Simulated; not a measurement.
input.yaml

```yaml
crystal:
  lattice:
    - [2.1890834498, 0.0, 0.0]
    - [0.0, 2.1890834498, 0.0]
    - [0.0, 0.0, 2.1890834498]
  atoms:
    - { symbol: Be, position: [0.0, 0.0, 0.0] }
hamiltonian:
  xc: revpbe
  pseudopotentials:
    kind: paw
    paw:
      Be: "pseudopotentials/Be.paw"
basis:
  ecutwfc: 420
  fft_grid_basis: typed
kpoints:
  mp_grid: { grid: [23, 23, 23], shift: [0, 0, 0] }
magnetization:
  spin_polarized: false
scf:
  occupations: { method: fermi_dirac, width: 0.1 }
```

and its output:

```
Engine: dft, x86_64-unknown-linux-gnu
Pseudopotentials: kind: paw
Pseudopotential: Be, paw, valence charge 2, recommended cutoff 420 eV (normal) 
Functional definition: revPBE
  parameter kappa = 1.245
  parameter beta = 0.06672455060314922
  exchange = pbe_x(kappa = kappa, mu = beta*pi^2/3)
  correlation = pbe_c(beta = beta)
Crystal: 1 atoms, lattice volume = 10.490 Å³
Basis set: ecut = 420 eV, 203 PW (Γ)
Bands: 5, of which v1, the nominal top of the filled ones, is band 1 counted from 1 (0 counted from 0)
Symmetry: 48 space group operations
Space group: Pm-3m (ITA 221), of the structure as read, at distance tolerance 2.2e-5 Å
k-points: 364 of 12167
Non-local potential: Be, projectors of the file, l = 0: 2, l = 1: 2, l = 2: 1
PAW form: soft (Blöchl's): semilocal exchange-correlation on the pseudo side does not see the compensation charge
PAW frozen core: Be, regenerated for the run's functional, and the local potential with it (the file was generated under x = pbe(κ = 0.804, μ = 0.2195149727645171), c = pbe(β = 0.06672455060314922))
PAW one-centre angular grid: Be, 110 points (default); XC on 64 Gauss nodes
Initial density: superposition of atomic densities (neutral atoms: chi_scale 0, normalization atom), corrected by the library's trained network
Initial wavefunctions: pseudopotential atomic-orbital guess
Functional: x = revpbe(κ = 1.245, μ = 0.2195149727645171), c = pbe(β = 0.06672455060314922)
SCF iter   1: F=—  HF=-92.467654 eV  |F-HF|=—  |Δ(HF+E_count)|=         —  Δρ=1.49e-3  dr2=1.47e-4  ethr=1.77e-3  ⟨swp⟩=4.7  Hψ=17243  notcnv=0
SCF iter   2: F=—  HF=-92.467709 eV  |F-HF|=—  |Δ(HF+E_count)|=   5.49e-5  Δρ=7.23e-4  dr2=3.27e-5  ethr=7.37e-6  ⟨swp⟩=1.4  Hψ=4872  notcnv=0
SCF iter   3: F=—  HF=-92.467722 eV  |F-HF|=—  |Δ(HF+E_count)|=   1.32e-5  Δρ=3.57e-5  dr2=8.38e-8  ethr=1.63e-6  ⟨swp⟩=1.5  Hψ=2392  notcnv=0
iter 4 did not close the SCF: its close was put off for the readings that it lacked (scf_convergence_deferred on its scf_iter line)
SCF iter   4: F=-92.467722 eV  HF=-92.467722 eV  |F-HF|=1.40e-10  |Δ(HF+E_count)|=   2.52e-8  Δρ=7.07e-6  dr2=4.50e-9  ethr=4.19e-9  ⟨swp⟩=1.8  Hψ=2554  notcnv=0
iter 5 did not close the SCF: its close was put off for the readings that it lacked (scf_convergence_deferred on its scf_iter line)
SCF iter   5: F=-92.467722 eV  HF=-92.467722 eV  |F-HF|=1.30e-11  |Δ(HF+E_count)|=  4.81e-11  Δρ=1.30e-6  dr2=1.55e-10  ethr=2.25e-10  ⟨swp⟩=1.0  Hψ=2223  notcnv=0
SCF iter   6: F=-92.467722 eV  HF=-92.467722 eV  |F-HF|=7.11e-14  |Δ(HF+E_count)|=  7.65e-12  Δρ=1.02e-7  dr2=9.12e-13  ethr=7.77e-12  ⟨swp⟩=1.0  Hψ=4910  notcnv=0
SCF 1 converged in 6 iterations: F = -92.467722 eV  dr2 = 9.12e-13
SCF converged after 6 iterations
Free energy (F): -92.467722 eV
Harris-Foulkes:  -92.467722 eV  (|F-HF|=7.11e-14)
Internal energy: -92.456128 eV  (E = F + TS)
E sigma→0 (E₀):  -92.461925 eV
Entropy (-TS):   -0.011594 eV (-11.594 meV/atom)
Fermi energy:    5.533080 eV
--- Per-component energies (eV) ---
  E_band       = 3.249759
  E_kinetic    = 17.808356
  E_local      = 0.808089  (includes V_loc(G=0)·N_el)
  E_nonlocal   = 4.993341
  E_hartree    = 0.068449
  E_xc         = -18.547324
  E_vxc        = -19.146437  (∫ρ·V_xc dr)
  E_paw        = -60.254007  (= ΣΔE_a)
  E_vpaw       = -1.350488  (= ΣTr[D̂ρ^β])
  E_aug_tail   = -0.000001  (compensation charges beyond the density's cutoff)
  E_ewald      = -37.327109
  E_core_change = -0.005923  (= ΣΔE_core)
  E_smearing   = -0.011594  (= −TS)
  E_closure    = 0.000000  (closes the sum)
  Σ components = -92.467722   (vs F -92.467722, Δ=0.00e0)
```

Command:

```sh
dft run input.yaml --threads 2 --pin off --max-ram 5120MiB --backend cpu --events-out ev --progress --plain --runs-dir out
```

On 2 threads of Intel(R) Xeon(R) Platinum 8488C (Sapphire Rapids) (shared host) this took about 0.55 s of wall time and 0.88 s of CPU time.
